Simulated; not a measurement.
## GaAs: frozen-core PAW against all-electron methods

```yaml
crystal:
  lattice:
    - [4.04985, 0.00000, 0.00000]
    - [-2.02493, 3.50728, 0.00000]
    - [0.00000, 0.00000, 6.67482]
  atoms:
    - { symbol: Ga, position: [0.33333, 0.66667, 0.00095] }
    - { symbol: Ga, position: [0.66667, 0.33333, 0.50095] }
    - { symbol: As, position: [0.33333, 0.66667, 0.37505] }
    - { symbol: As, position: [0.66667, 0.33333, 0.87505] }
```

Atom numbers follow the list: Ga1, Ga2, As3, As4.

The structure comes from a relaxation in the same program, started in the wurtzite type, and has space group P6_3mc. Whether it is a known phase or the ground state wasn't checked.

Levels of theory: DFT, PBE, PAW with the program's default frozen-core files, scalar-relativistic; DFT, PBE, all-electron PAW with datasets made for the crystal, scalar-relativistic; DFT, PBE, all-electron LAPW, scalar-relativistic.

For PAW: a Γ-centred 9×9×5 k mesh, Fermi–Dirac smearing of 0.05 eV, cutoff 420 eV, no spin polarisation. The crystal-made all-electron datasets (AE datasets) take a cutoff of 220 eV at this cell. LAPW targets a basis error of 1 meV/atom. The runs share mesh, smearing and spin set-up. Plane-wave (PAW) pressures include the program's estimate of the Pulay term.

Stress and pressure are positive in compression.

Levels count from the top of the valence band.

```tsv
quantity	PAW	AE datasets	LAPW
pressure (GPa)	0.00	0.00	0.00
band gap (eV)	0.171	0.175	0.175
highest filled level at M (eV)	-1.153	-1.153	-1.153
lowest empty level at M (eV)	1.364	1.365	1.365
highest filled level at K (eV)	-2.660	-2.659	-2.659
lowest empty level at K (eV)	2.347	2.347	2.347
highest filled level at L (eV)	-1.977	-1.976	-1.976
lowest empty level at L (eV)	1.260	1.262	1.262
field gradient Vzz at Ga1 (10²¹ V/m²)	0.33	0.33	–
field gradient Vzz at As3 (10²¹ V/m²)	0.91	0.91	–
```

Timing: 3 timed runs behind this (inputs of 4 atoms) needed 54 s to 2.1 min of wall time each, on one thread of Intel Xeon Platinum 8259CL (Skylake/Cascade Lake). Launch command: `dft run input.yaml --threads 1 --pin off --max-ram 3072MiB --backend cpu --events-out ev --progress --plain --runs-dir out`. The hosts were shared, and the program was a development build.
